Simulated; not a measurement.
**NbCl5: a short molecular-dynamics run**

What does NbCl5 do over 30 steps of 0.5 fs at constant energy, with velocities drawn for 100 K? The cell is an element-swapped structure of 12 atoms, taken as it stands, without a relaxation.

All numbers below are computed with an electronic-structure code (DFT PBEsol, plane waves, PAW, scalar-relativistic, no spin polarisation).

## (1) The starting structure

The cell holds 12 atoms (Cl10Nb2): a = 6.524 Å, b = 8.871 Å, c = 5.996 Å, α = 90.93°, β = 116.17°, γ = 109.07°.

Structure file:

```xyz
12
Lattice="6.5240 0.0000 0.0000 -2.8984 8.3843 0.0000 -2.6446 -1.0172 5.2846" Properties=species:S:1:pos:R:3 pbc="T T T"
Cl   -0.2074    0.3633    4.6130
Cl    1.1885    7.0038    0.6716
Cl   -2.5003    2.7642    4.8718
Cl    3.4813    4.6029    0.4128
Cl   -1.5286    1.7849    1.6668
Cl    2.5096    5.5822    3.6178
Nb    0.5317    1.7714    0.5632
Nb    0.4493    5.5956    4.7214
Cl   -2.1885    7.7504    1.3123
Cl    3.1695   -0.3833    3.9723
Cl    1.6667    2.3510    2.4403
Cl   -0.6857    5.0161    2.8443
```

## (2) The run

The input, input.yaml:

```yaml
crystal:
  lattice:
    - [6.523981, 0.0, 0.0]
    - [-2.898397, 8.384256, 0.0]
    - [-2.64458, -1.017194, 5.284596]
  atoms:
    - { symbol: Cl, position: [0.38835, 0.14923, 0.87292] }
    - { symbol: Cl, position: [0.61165, 0.85077, 0.12708] }
    - { symbol: Cl, position: [0.18661, 0.44153, 0.92188] }
    - { symbol: Cl, position: [0.81339, 0.55847, 0.07812] }
    - { symbol: Cl, position: [0.00512, 0.25115, 0.3154] }
    - { symbol: Cl, position: [0.99488, 0.74885, 0.6846] }
    - { symbol: Nb, position: [0.22431, 0.22421, 0.10658] }
    - { symbol: Nb, position: [0.77569, 0.77579, 0.89342] }
    - { symbol: Cl, position: [0.18927, 0.95452, 0.24832] }
    - { symbol: Cl, position: [0.81073, 0.04548, 0.75168] }
    - { symbol: Cl, position: [0.59212, 0.33643, 0.46177] }
    - { symbol: Cl, position: [0.40788, 0.66357, 0.53823] }
kpoints:
  mp_grid: { grid: [3, 2, 3] }
magnetization:
  spin_polarized: false
scf:
  occupations: { method: fermi_dirac, width: 0.1 }
hamiltonian:
  pseudopotentials: { kind: paw }
  xc: pbesol
basis:
  ecutwfc: 420
md:
  timestep: 0.5
  n_steps: 30
  ensemble: nve
  temperature: 100.0
  initial_velocities: maxwell_boltzmann
  seed: 252181
```

Started as:

```
> dft run input.yaml --threads 2 --pin off --max-ram 2560MiB --backend cpu --events-out ev --progress --plain --runs-dir out
```

Q: Predict the outcome of this session. Wanted: temperature, first and last step; temperature, second half; potential energy, second half; largest change of the total energy; mean square displacement, second half.

**Answer**, as computed:

```
                             quantity                       value
                               length          30 steps of 0.5 fs
     temperature, first and last step                100 and 71 K
             temperature, second half  mean 83 K, from 71 to 94 K
        potential energy, second half  +2 meV/atom from the start
   largest change of the total energy               0.00 meV/atom
mean square displacement, second half       Cl 0.001, Nb 0.000 Å²
```

In words: The temperature starts at 100 K and averages 83 K in the second half, where it still falls, from 94 to 71 K. The total energy strays from its start by at most 0.00 meV/atom, under 0.1 % of the mean kinetic energy, which is good for a step of 0.5 fs. The farthest move is 0.07 Å, against a mean nearest distance of 2.3 Å at the start: no atom has changed site so far. A run of 15 fs with 12 atoms shows the motion but fixes no equilibrium value.

Time and hardware: the run behind this (12 atoms in its input) took 4 min (wall time) on 2 threads of Arm Neoverse N1, with a peak memory of 0.73 GiB. The host was shared, and the program was a development build.
